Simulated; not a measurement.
BePd, settings compared

The command:

```bash
dft run input.yaml --threads 1 --pin off --max-ram 2560MiB --backend cpu --events-out ev --progress --plain --runs-dir out
```

The input file (plane waves):

```yaml
crystal:
  lattice:
    - [2.570117, 0.0, 0.0]
    - [0.0, 2.570117, 0.0]
    - [0.0, 0.0, 3.082341]
  atoms:
    - { symbol: Be, position: [0.0, 0.0, 0.0] }
    - { symbol: Pd, position: [0.5, 0.5, 0.5] }
  symmetry: { tolerance: 0.0003 }
kpoints:
  mp_grid: { grid: [7, 7, 6], shift: [0, 0, 0] }
magnetization:
  spin_polarized: false
scf:
  occupations: { method: gaussian, width: 0.0138 }
hamiltonian:
  pseudopotentials: { kind: paw }
  xc: pbe
basis:
  ecutwfc: 420
output:
  forces: true
  stress: true
  eigenvalues: true
relax:
  max_steps: 40
  cell: {}
```

Origin of the cell: a known structure type with other elements, at an estimated volume, so it need not be a known compound.

Output of this run (shortened):

```
SCF iter   1: F=—  HF=-7066.429849 eV  Δρ=3.26e-3  dr2=6.87e-4
SCF iter   2: F=—  HF=-7066.429733 eV  Δρ=1.43e-3  dr2=7.89e-5
SCF iter   3: F=—  HF=-7066.429739 eV  Δρ=4.24e-4  dr2=8.10e-6
SCF iter   4: F=—  HF=-7066.429741 eV  Δρ=3.29e-5  dr2=1.37e-7
SCF iter   5: F=-7066.429741 eV  HF=-7066.429741 eV  Δρ=1.11e-5  dr2=1.31e-8
SCF iter   6: F=-7066.429741 eV  HF=-7066.429741 eV  Δρ=1.23e-6  dr2=1.79e-10
relax step   1: F+E_penalty+E_count = -7066.429741 eV  Δ(F+E_penalty+E_count) = +0.000e0 eV  max|allowed force component| = 0.0 eV/Å  Δτ_max = 0.0000 Å  P = +28.775 GPa  Ω = 20.360 Å³  (6 SCF […]
relax step   2: F+E_penalty+E_count = -7066.715212 eV  Δ(F+E_penalty+E_count) = -2.855e-1 eV  max|allowed force component| = 0.0 eV/Å  Δτ_max = 0.0000 Å  P = +5.356 GPa  Ω = 22.197 Å³  energy […]
relax step   3: F+E_penalty+E_count = -7066.767375 eV  Δ(F+E_penalty+E_count) = -5.216e-2 eV  max|allowed force component| = 0.0 eV/Å  Δτ_max = 0.0000 Å  P = +1.063 GPa  Ω = 22.540 Å³  energy […]
relax step   4: F+E_penalty+E_count = -7066.769454 eV  Δ(F+E_penalty+E_count) = -2.079e-3 eV  max|allowed force component| = 0.0 eV/Å  Δτ_max = 0.0000 Å  P = +0.263 GPa  Ω = 22.610 Å³  energy […]
relax step   5: F+E_penalty+E_count = -7066.769606 eV  Δ(F+E_penalty+E_count) = -1.521e-4 eV  max|allowed force component| = 0.0 eV/Å  Δτ_max = 0.0000 Å  P = -0.060 GPa  Ω = 22.656 Å³  energy […]
relax step   6: F+E_penalty+E_count = -7066.769610 eV  Δ(F+E_penalty+E_count) = -4.623e-6 eV  max|allowed force component| = 0.0 eV/Å  Δτ_max = 0.0000 Å  P = -0.000 GPa  Ω = 22.649 Å³  energy […]
relax step   7: F+E_penalty+E_count = -7066.771822 eV  Δ(F+E_penalty+E_count) = -2.212e-3 eV  max|allowed force component| = 0.0 eV/Å  Δτ_max = 0.0000 Å  P = +0.223 GPa  Ω = 22.649 Å³  stress off target by 3.23e-1 GPa […]
relax step   8: F+E_penalty+E_count = -7066.771850 eV  Δ(F+E_penalty+E_count) = -2.782e-5 eV  max|allowed force component| = 0.0 eV/Å  Δτ_max = 0.0000 Å  P = +0.011 GPa  Ω = 22.675 Å³  energy […]
relax step   9: F+E_penalty+E_count = -7066.771857 eV  Δ(F+E_penalty+E_count) = -6.722e-6 eV  max|allowed force component| = 0.0 eV/Å  Δτ_max = 0.0000 Å  P = +0.009 GPa  Ω = 22.675 Å³  stress off target by 1.42e-2 GPa […]
SCF 9 converged in 7 iterations: F = -7066.771857 eV  dr2 = 3.75e-17
basis re-selected at this cell: Δ(F+E_penalty+E_count) = -6.722e-6 eV, ΔP = -0.001 GPa vs the last step (what re-selecting the basis moved, of the pressure what is left beyond the Pulay corre […]
SCF converged after 7 iterations
Free energy (F): -7066.771857 eV
Harris-Foulkes:  -7066.771857 eV  (|F-HF|=0.00e0)
Internal energy: -7066.771571 eV  (E = F + TS)
E sigma→0 (E₀):  -7066.771714 eV
Entropy (-TS):   -0.000286 eV (-0.143 meV/atom)
Fermi energy:    16.382958 eV
--- Per-component energies (eV) ---
  E_band       = -196.028040
  E_kinetic    = 533.666396
  E_local      = -2233.335869  (includes V_loc(G=0)·N_el)
  E_nonlocal   = 219.836297
  E_hartree    = 923.716803
  E_xc         = -189.162655
  E_vxc        = -233.469487  (∫ρ·V_xc dr)
  E_paw        = -3809.180882  (= ΣΔE_a)
  E_vpaw       = -330.159189  (= ΣTr[D̂ρ^β])
  E_aug_tail   = 0.000205  (compensation charges beyond the density's cutoff)
  E_ewald      = -2512.311868
  E_smearing   = -0.000286  (= −TS)
  Σ components = -7066.771857   (vs F -7066.771857, Δ=0.00e0)
--- Forces (eV/Å), atoms counted from 1 ---
  atom   1  Be     0.000000     0.000000    -0.000000
  atom   2  Pd    -0.000000    -0.000000     0.000000
  max |Σ_I F_I| component: 0.0 eV/Å
--- Stress (GPa, compression-positive) ---
        0.014231      -0.000000      -0.000000
       -0.000000       0.014231      -0.000000
       -0.000000      -0.000000      -0.001176
  P = ⅓ Tr σ = 0.0091 GPa (0.091 kbar)
--- Relaxed structure (7 steps of the walk, 7 accepted, 2 SCFs on fresh bases) ---
  F+E_penalty+E_count = -7066.771857 eV   max|allowed force component| = 0.0 eV/Å   (the final SCF, on the basis selected at the relaxed cell)
  cell:  # Å, volume = 22.6747 Å³
    - [2.779842, 0.0, 0.0]
    - [0.0, 2.779842, 0.0]
    - [0.0, 0.0, 2.934281]
  atoms:
    - { symbol: Be, position: [0.0, 0.0, 0.0] }
    - { symbol: Pd, position: [0.500000, 0.500000, 0.5] }
```

The same input was run again with these changes:

1. `scf.mixing.algorithm` default → broyden; `scf.mixing.beta` default → 0.05; `scf.mixing.ndim` default → 4; `accuracy` default → medium
2. `basis.ecutwfc` 420 → "33.1 Ry"
3. `hamiltonian.xc` pbe → pbesol
4. `scf.mixing.algorithm` default → broyden; `scf.mixing.beta` default → 0.5; `scf.mixing.ndim` default → 8; `hamiltonian.hubbard` default → { sites: [{ species: Pd, l: d, u_eff: 4.0 }], double_counting: fll }; `scf.n_extra_bands` default → 4

| run | end | SCF iterations | volume (Å³/atom) | max force component (eV/Å) | moment (μB) | ΔE(σ→0) (meV/atom) |
| --- | --- | --- | --- | --- | --- | --- |
| base | converged | 55 | 11.34 | 0.000 | – | 0 |
| 1 | converged | 61 | 11.34 | 0.000 | – | 0.00 |
| 2 | converged | 42 | 11.34 | 0.000 | – | -0.53 |
| 3 | converged | 50 | 10.97 | 0.000 | – | – |
| 4 | converged | 41 | 11.33 | 0.000 | – | – |

Energies are compared only where functional, datasets, charge and starting cell are the same.

Caveats of the base run: no dispersion correction, so spacings can come out too large where layers or molecules are weakly bound; the k mesh is coarse if the cell is a metal; the relaxation held the start's symmetry, so the end may be a saddle point.

The base run took 9.1 s on 1 thread of Arm Neoverse V1, with other jobs on the host, peak memory 0.28 GiB, from the program's own first density.
